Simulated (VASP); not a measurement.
# MoTe₂: relaxation of the cell

MoTe₂, P6_3/mmc (no. 194), 6 atoms in the cell. OptB88-vdW; PAW potentials Te, Mo_sv (PBE set).

What the run is for: cell; Relaxation passes: 2.

## Input

INCAR.step1:
```
GGA = BO ; LUSE_VDW = True
AGGAC = 0.0 ; PARAM1 = 0.1833333333
PARAM2 = 0.22 ; ISMEAR = 0
SIGMA = 0.03 ; LWAVE = False
LCHARG = False ; NSW = 80
PREC = Accurate ; LASPH = True
LREAL = False ; ALGO = Normal
EDIFF = 1E-6 ; NELM = 120
GGA_COMPAT = False ; IBRION = 2
ISIF = 3 ; EDIFFG = -0.005
NELMIN = 4 ; ENCUT = 510
EFERMI = MIDGAP ; KPAR = 4
POTIM = 0.5
```

INCAR.step3, as INCAR.step1 but for:
```
- NSW = 80
- IBRION = 2
- ISIF = 3
- EDIFFG = -0.005
- NELMIN = 4
- POTIM = 0.5
+ ISIF = 2
```

KPOINTS:
```
Automatic mesh
0
Gamma
  6 6 2
  0 0 0
```

POSCAR.step1:
```
Te2Mo
1.0
    3.6317679022      0.0000000000      0.0000000000
   -1.8158839511      3.1452032640      0.0000000000
    0.0000000000      0.0000000000     14.4246694213
Te Mo
4 2
Direct
    0.6666666667      0.3333333333      0.3790000000
    0.3333333333      0.6666666667      0.8790000000
    0.6666666667      0.3333333333      0.1210000000
    0.3333333333      0.6666666667      0.6210000000
    0.6666666667      0.3333333333      0.7500000000
    0.3333333333      0.6666666667      0.2500000000
```

Commands (each step's output is kept before the next begins):
```
cat potpaw_PBE.64/Te/POTCAR potpaw_PBE.64/Mo_sv/POTCAR > POTCAR
cp INCAR.step1 INCAR
cp POSCAR.step1 POSCAR
mpirun -np 4 vasp_std > vasp.out
cp CONTCAR POSCAR
mpirun -np 4 vasp_std > vasp.out
cp CONTCAR POSCAR
cp INCAR.step3 INCAR
mpirun -np 4 vasp_std > vasp.out
```

## Result

- Volume (A^3): 157.314
- Pressure left (GPa): 0.00
- Ionic steps: 17
- SCF steps in all: 161

Ionic steps (each pass sets up its plane waves anew for its first cell):

| Pass | Step | Energy (eV) | Largest force (eV/A) | Volume (A^3/atom) | Pressure (GPa) | SCF steps |
|---|---|---|---|---|---|---|
| 1 | 1 | -21.72500 | 0.7768 | 27.4613 | -4.75 | 14 |
| 1 | 2 | -21.50090 | 1.5057 | 24.3484 | 9.38 | 24 |
| 1 | 3 | -21.87311 | 0.0131 | 26.1856 | -0.18 | 11 |
| 1 | 4 | -21.87321 | 0.0065 | 26.1589 | -0.09 | 6 |
| 1 | 5 | -21.87317 | 0.0244 | 26.1333 | 0.01 | 6 |
| 1 | 6 | -21.87411 | 0.0015 | 26.0920 | 0.11 | 7 |
| 1 | 7 | -21.87417 | 0.0054 | 26.0789 | 0.13 | 6 |
| 1 | 8 | -21.87417 | 0.0458 | 26.1484 | -0.13 | 7 |
| 1 | 9 | -21.87426 | 0.0253 | 26.1128 | -0.01 | 7 |
| 1 | 10 | -21.87436 | 0.0204 | 26.1264 | 0.01 | 6 |
| 1 | 11 | -21.87458 | 0.0058 | 26.1672 | 0.01 | 7 |
| 1 | 12 | -21.87458 | 0.0237 | 26.2489 | 0.03 | 7 |
| 1 | 13 | -21.87465 | 0.0089 | 26.2071 | 0.02 | 7 |
| 1 | 14 | -21.87469 | 0.0048 | 26.2358 | -0.05 | 7 |
| 1 | 15 | -21.87469 | 0.0023 | 26.2303 | -0.04 | 5 |
| 1 | 16 | -21.87470 | 0.0026 | 26.2190 | 0.01 | 6 |
| 2 | 17 | -21.87393 | 0.0032 | 26.2190 | -0.00 | 14 |

The volume after each pass is 26.2190, 26.2190 A^3/atom.

VASP 6.6.1 took 2485 s on 4 cores (AMD EPYC 7R43 (Zen 3)), a shared host.
